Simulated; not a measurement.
Level of theory: DFT PBE, scalar-relativistic, plane waves, PAW. All cells share a 420 eV cutoff and Γ-centred k meshes spaced at most about 0.3 Å⁻¹ (about 0.25 or finer for metals, 2π included). No spin polarisation.

All energies are static (0 K, no zero-point motion).

Two relaxed structures of Mo2H3:

1.

```
H Mo
1.0
     1.45190    0.83825    6.73813
    -1.45190    0.83825    6.73813
     0.00000   -1.67651    6.73813
H Mo
3 2
Direct
  0.00000 0.00000 0.00000
  0.22902 0.22902 0.22902
  0.77098 0.77098 0.77098
  0.38813 0.38813 0.38813
  0.61187 0.61187 0.61187
```

2.

```
H Mo
1.0
     3.02510    0.00000    0.00000
    -1.51255    2.61981    0.00000
     0.00000    0.00000    4.91700
H Mo
3 2
Direct
  0.66667 0.33333 0.38114
  0.33333 0.66667 0.61886
  0.00000 0.00000 0.00000
  0.66667 0.33333 0.77471
  0.33333 0.66667 0.22529
```

Question: Which form is favoured at zero pressure, and by what margin per atom?

Answer: Cell 2 is lower, by 124 meV/atom. Cell 1 has the tetradymite type, space group R-3m (No. 166), 9.8 Å³/atom and no gap on its mesh; cell 2 has the La2O3 (A sesquioxide) type, space group P-3m1 (No. 164), 7.8 Å³/atom and no gap. Counting H atoms around Mo (those within 1.25 times the shortest such distance or 1.15 times the sum of covalent radii), cell 1 has Mo 6 and cell 2 has Mo 7. Both come from invented guesses. Shaken at random and relaxed again, cell 2 came back. Checks on cell 2: no imaginary mode on a 3×3×2 q mesh.

Weakly bound directions are ill-defined at this level, which has no dispersion term (R-3m), and this can change margins and order among such cells. With hydrogen, zero-point motion can shift such differences by 10 meV/atom or more. Cells without such a test can be saddle points.
